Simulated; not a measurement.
input.yaml:

```yaml
crystal:
  lattice:
    - [3.0441037651, 0.0, 0.0]
    - [-1.5220518826, 2.6362711923, 0.0]
    - [0.0, 0.0, 5.6858079989]
  atoms:
    - { symbol: Ta, position: [0.0, 0.0, 0.0], spin: 0.05 }
    - { symbol: O, position: [0.3333333333, 0.6666666667, 0.196834959] }
    - { symbol: O, position: [0.6666666667, 0.3333333333, 0.803165041] }
basis:
  ecutwfc: 420
  ecutrho_ratio: 4
kpoints:
  mp_grid: { grid: [12, 12, 6] }
  band_path:
    path:
      - [[0.0, 0.0, 0.0], [0.5, 0.0, 0.0], [0.33333333, 0.33333333, 0.0], [0.0, 0.0, 0.0], [0.0, 0.0, 0.5], [0.5, 0.0, 0.5], [0.33333333, 0.33333333, 0.5], [0.0, 0.0, 0.5]]
      - [[0.5, 0.0, 0.5], [0.5, 0.0, 0.0]]
      - [[0.33333333, 0.33333333, 0.5], [0.33333333, 0.33333333, 0.0]]
    npoints: 14
hamiltonian:
  xc: pbe
scf:
  occupations: { method: gaussian, width: 0.05 }
  lower_state_search: "off"
  n_extra_bands: 12
output:
  forces: true
  stress: true
  eigenvalues: true
  populations: true
  dos: { projected: true, de: 0.02, nscf_kmesh: { grid: [18, 18, 9] } }
  bader: true
  write_density: true
  write_potential: true
  elf: true
  volumetric_format: npy
magnetization:
  spin_polarized: true
checkpoint:
  read: start.run
```

Launched as:
```sh
dft run input.yaml --threads 2 --pin off --max-ram 2662MiB --backend cpu --events-out ev --progress --plain --runs-dir out
```

The folder start.run holds the converged state of an earlier run on the same cell; the run starts from that state's density and uses only the symmetry operations that the state has.

This is a trial structure made by placing the elements on a prototype's sites, so it needn't be the stable form.

**Question.** What will the run give?

**Answer.** Pressure 0.0 GPa, gap on the mesh zero (metallic), no spin moment left (PBE, scalar-relativistic).

The output:

```
scf.n_extra_bands = 12 over 13 filled bands (N_el = 25.0): the run solves 25 bands
Pseudopotentials: kind: paw
Pseudopotential: Ta, paw, valence charge 13, recommended cutoff 420 eV (normal), Ta.paw
Pseudopotential: O, paw, valence charge 6, recommended cutoff 420 eV (normal), O.paw
Crystal: 3 atoms, lattice volume = 45.629 Å³
Basis set: ecut = 420 eV, 871 PW (Γ), exchange–correlation on 48×48×80 points (8 copies of the dense FFT grid, shifted against one another)
Bands: 25, of which v1, the nominal top of the filled ones, is band 13 counted from 1 (12 counted from 0)
Symmetry: 12 space group operations
Space group: P-3m1 (ITA 164), of the structure as read, at distance tolerance 3.6e-5 Å
Magnetic group: BNS 164.85 (UNI 1315), of the structure as read, at distance tolerance 3.6e-5 Å
k-points: 100 of 864
Initial density: read from a saved state, or passed on in memory by an earlier SCF of this step, an earlier step, the calling program or the single point that the run made first
Starting moments: Σ|m| = 0.05 μB on 1 of 3 sites; this step starts from the density that it was given
Initial wavefunctions: pseudopotential atomic-orbital guess
Functional: x = pbe(κ = 0.804, μ = 0.21951), c = pbe(β = 0.06672)
iter 1 solved again at ethr=8.68e-8 eV; its pass at ethr=3.10e-3 eV (dr2=2.17e-5 eV) is discarded
```

```
SCF iter   1: F=—  HF=-11069.086394 eV  |F-HF|=—  |Δ(HF+E_count)|=         —  Δρ=2.77e-7 (↑2.77e-7 ↓2.51e-7)  dr2=9.60e-11  dr2_m=2.04e-12  M= 0.000 μB ∫|m|=0.000 μB
SCF iter   2: F=-11069.086394 eV  HF=-11069.086394 eV  |F-HF|=5.64e-11  |Δ(HF+E_count)|=   3.54e-8  Δρ=1.36e-7 (↑1.28e-7 ↓1.36e-7)  dr2=3.07e-11  dr2_m=2.02e-12  M= 0.000 μB ∫|m|=0.000 μB
```

```
SCF 1 converged in 2 iterations: F = -11069.086394 eV  dr2 = 3.07e-11
NSCF: frozen V_eff on 129 k-points
NSCF: frozen V_eff on 293 k-points
SCF converged after 2 iterations
Magnetization: -0.0001 μB (12.4999 up, 12.5001 down)
Absolute magnetization: 0.0001 μB (∫|ρ↑−ρ↓|, with the PAW one-centre terms)
Per-site moments (μB) at R_I (Å): [(-0.00005, 0.85948), (-0.00001, 0.85948), (-0.00001, 0.85948)]
Free energy (F): -11069.086394 eV
E sigma→0 (E₀):  -11069.084531 eV
Entropy (-TS):   -0.003725 eV (-1.242 meV/atom)
Fermi energy:    9.423998 eV
--- Forces (eV/Å), atoms counted from 1 ---
  atom   1  Ta     0.00000000     0.00000000     0.00000000
  atom   2  O      0.00000000     0.00000000     0.00131816
  atom   3  O      0.00000000     0.00000000    -0.00131816
--- Stress (GPa, compression-positive) ---
        0.026338       0.000000       0.000000
        0.000000       0.026338       0.000000
        0.000000       0.000000       0.038061
  P = ⅓ Tr σ = 0.0302 GPa (0.302 kbar)
--- Löwdin populations: 3 sites ---
  site symbol       q [e]    m [muB]
     0     Ta     11.5954    -0.0001
     1      O      6.6310     0.0000
     2      O      6.6310     0.0000
--- Bader charges: 3 sites ---
  site symbol  charge [e]  shift [e]    m [muB]
     0     Ta      2.4414     0.0028    -0.0001
     1      O     -1.2207     0.0014     0.0000
     2      O     -1.2207     0.0014     0.0000
  estimated error of the sums over rays = 6.6e-4 e
```

Run time: 35 s on 2 threads of Arm Neoverse V2 (shared host), peak memory 0.57 GiB.

No spin–orbit coupling, a notable omission for heavy elements. The structure is built of weakly bound layers, and this functional has no dispersion term, so their spacing and all that hangs on it (volume, the soft elastic constants, low modes, dielectric constants) are poorly given.
